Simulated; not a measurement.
An input:

```yaml
crystal:
  lattice:
    - [2.967786593, 0.0, 0.0]
    - [-1.4838932965, 2.5701785826, 0.0]
    - [0.0, 0.0, 4.7743135992]
  atoms:
    - { symbol: Al, position: [0.3333333333, 0.6666666667, 0.25] }
    - { symbol: Al, position: [0.6666666667, 0.3333333333, 0.75] }
hamiltonian:
  xc: revpbe
  pseudopotentials:
    kind: paw
    paw:
      Al: "pseudopotentials/Al.paw"
basis:
  ecutwfc: 420
  fft_grid_basis: typed
kpoints:
  mp_grid: { grid: [14, 14, 8], shift: [0, 0, 0] }
magnetization:
  spin_polarized: false
scf:
  occupations: { method: fermi_dirac, width: 0.1 }
  lower_state_search: "off"
output:
  stress: true
```

Output

```
Engine: dft, aarch64-unknown-linux-gnu
Pseudopotentials: kind: paw
Pseudopotential: Al, paw, valence charge 3, recommended cutoff 420 eV (normal) 
Functional definition: revPBE
  parameter kappa = 1.245
  parameter beta = 0.06672455060314922
  exchange = pbe_x(kappa = kappa, mu = beta*pi^2/3)
  correlation = pbe_c(beta = beta)
Crystal: 2 atoms, lattice volume = 36.417 Å³
Basis set: ecut = 420 eV, 699 PW (Γ)
Bands: 7, of which v1, the nominal top of the filled ones, is band 3 counted from 1 (2 counted from 0)
Symmetry: 24 space group operations
Space group: P63/mmc (ITA 194), of the structure as read, at distance tolerance 3.3e-5 Å
k-points: 120 of 1568
Non-local potential: Al, projectors of the file, l = 0: 2, l = 1: 2, l = 2: 1
PAW form: soft (Blöchl's): semilocal exchange-correlation on the pseudo side does not see the compensation charge
PAW frozen core: Al, regenerated for the run's functional, and the local potential with it (the file was generated under x = pbe(κ = 0.804, μ = 0.2195149727645171), c = pbe(β = 0.06672455060314922))
PAW one-centre angular grid: Al, 110 points (default); XC on 64 Gauss nodes
Initial density: superposition of atomic densities (neutral atoms: chi_scale 0, normalization atom), corrected by the library's trained network
Initial wavefunctions: pseudopotential atomic-orbital guess
Functional: x = revpbe(κ = 1.245, μ = 0.2195149727645171), c = pbe(β = 0.06672455060314922)
SCF iter   1: F=—  HF=-1079.145015 eV  |F-HF|=—  |Δ(HF+E_count)|=         —  Δρ=2.42e-3  dr2=2.46e-3  ethr=1.77e-3  ⟨swp⟩=5.2  Hψ=6855  notcnv=0
SCF iter   2: F=—  HF=-1079.144646 eV  |F-HF|=—  |Δ(HF+E_count)|=   3.69e-4  Δρ=1.53e-3  dr2=1.00e-3  ethr=4.10e-5  ⟨swp⟩=1.0  Hψ=1802  notcnv=0
SCF iter   3: F=—  HF=-1079.144352 eV  |F-HF|=—  |Δ(HF+E_count)|=   2.94e-4  Δρ=3.98e-5  dr2=3.77e-7  ethr=1.67e-5  ⟨swp⟩=1.3  Hψ=958  notcnv=0
SCF iter   4: F=—  HF=-1079.144351 eV  |F-HF|=—  |Δ(HF+E_count)|=   4.00e-7  Δρ=7.49e-6  dr2=2.27e-8  ethr=6.29e-9  ⟨swp⟩=2.0  Hψ=1220  notcnv=0
iter 5 did not close the SCF: its close was put off for the readings that it lacked (scf_convergence_deferred on its scf_iter line)
SCF iter   5: F=-1079.144351 eV  HF=-1079.144351 eV  |F-HF|=3.39e-11  |Δ(HF+E_count)|=   9.01e-9  Δρ=1.26e-6  dr2=5.16e-10  ethr=3.78e-10  ⟨swp⟩=1.9  Hψ=1156  notcnv=0
SCF iter   6: F=-1079.144351 eV  HF=-1079.144351 eV  |F-HF|=2.50e-12  |Δ(HF+E_count)|=  9.32e-12  Δρ=9.70e-8  dr2=1.48e-12  ethr=8.59e-12  ⟨swp⟩=1.0  Hψ=2382  notcnv=0
SCF 1 converged in 6 iterations: F = -1079.144351 eV  dr2 = 1.48e-12
SCF converged after 6 iterations
Free energy (F): -1079.144351 eV
Harris-Foulkes:  -1079.144351 eV  (|F-HF|=2.50e-12)
Internal energy: -1079.112421 eV  (E = F + TS)
E sigma→0 (E₀):  -1079.128386 eV
Entropy (-TS):   -0.031931 eV (-15.965 meV/atom)
Fermi energy:    7.025638 eV
--- Per-component energies (eV) ---
  E_band       = 17.303749
  E_kinetic    = 42.651687
  E_local      = 17.120317  (includes V_loc(G=0)·N_el)
  E_nonlocal   = 19.906152
  E_hartree    = 0.181789
  E_xc         = -78.368310
  E_vxc        = -56.081999  (∫ρ·V_xc dr)
  E_paw        = -938.307072  (= ΣΔE_a)
  E_vpaw       = -6.655984  (= ΣTr[D̂ρ^β])
  E_aug_tail   = -0.000003  (compensation charges beyond the density's cutoff)
  E_ewald      = -142.268258
  E_core_change = -0.028722  (= ΣΔE_core)
  E_smearing   = -0.031931  (= −TS)
  E_closure    = 0.000000  (closes the sum)
  Σ components = -1079.144351   (vs F -1079.144351, Δ=0.00e0)
--- Stress (GPa, compression-positive) ---
       -5.101491       0.000000       0.000000
       -0.000000      -5.101491       0.000000
        0.000000       0.000000      -3.834033
  P = ⅓ Tr σ = -4.6790 GPa (-46.790 kbar)
```

Timing: the revPBE equation of state behind this (2 atoms in its input) took 1.5 s on 2 threads of Arm Neoverse N1. The host was shared, so the time is rough. The program was a development build.
